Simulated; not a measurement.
## Mg started on an O site in rocksalt MgO, 64 atoms, charge +2

All numbers come from an electronic-structure code (PAW, plane waves, no spin–orbit coupling) at the single k point (¼, ¼, ¼) without its symmetry partners. The atoms were relaxed with PBEsol in a fixed cell; other functionals are single points on those atoms unless said otherwise. The valence top and gap of the host come from its small cell on a dense mesh, with the band extrema sought between the mesh points, lined up by the mean potential, PBEsol gap 4.62 eV, HSE06 gap 6.46 eV. The charge correction uses an assumed dielectric constant of 9.8.

Cell: a = 8.429 Å, b = 8.429 Å, c = 8.429 Å, α = 90.00°, β = 90.00°, γ = 90.00°.

Nearest atoms after relaxation, from the placed atom (for vacancies from the middle of the vacant sites): O at 1.96 Å, O at 1.96 Å, O at 1.96 Å, Mg at 2.24 Å, Mg at 2.24 Å, Mg at 2.24 Å, Mg at 2.49 Å, Mg at 3.06 Å.

Chemical potentials μ are those of reference phases of the elements at zero temperature by the same functional (the usual solids, diamond for C, grey Sn, and the molecules H2, N2, O2, F2, Cl2, Br2 and S8).

```csv
functional,E(defect) − E(host) − Σ nμ + q·E_VBM (eV),monopole (eV),alignment (eV),formation energy at E_F = VBM (eV),moment (μB),"wall time, shared host"
PBEsol,6.06,0.99,-0.35,6.70,0 (no spin),8.3 s on NVIDIA GB300 (relaxation)
```

**Question.** Estimate the formation energy and moment that HSE06 gives on these atoms.

**Answer.** 4.82 eV at E_F = VBM (4.16 eV before the monopole term 0.99 eV and the alignment -0.33 eV), moment 0 (no spin).

**Question.** How does the monopole term follow by hand for this cubic cell?

**Answer.** q²·α·e²/(4πε₀)/(2εL) with the Madelung constant α = 2.837 and e²/4πε₀ = 14.40 eV·Å: 4 × 2.837 × 14.40 / (2 × 9.8 × 8.429) = 0.99 eV.

HSE06 one-electron levels near the gap (the ten most localised at most), from the host's valence top, not corrected for the charge's images:

```csv
level (eV),spin,filling,atoms sharing it,element of the atom with most weight
-0.25,both,2.00,15.5,O
-0.24,both,2.00,28.3,spread
-0.21,both,2.00,19.6,spread
-0.21,both,2.00,24.2,spread
-0.14,both,2.00,23.8,spread
-0.13,both,2.00,23.5,spread
-0.12,both,2.00,24.7,spread
0.15,both,2.00,28.6,spread
0.17,both,2.00,29.3,spread
2.67,both,2.00,8.8,Mg
```

All elements are taken at their own reference at once; growth conditions shift these energies, within the limits that competing phases set.

One k point and a cell of this size can leave errors of several tenths of an eV in such numbers.
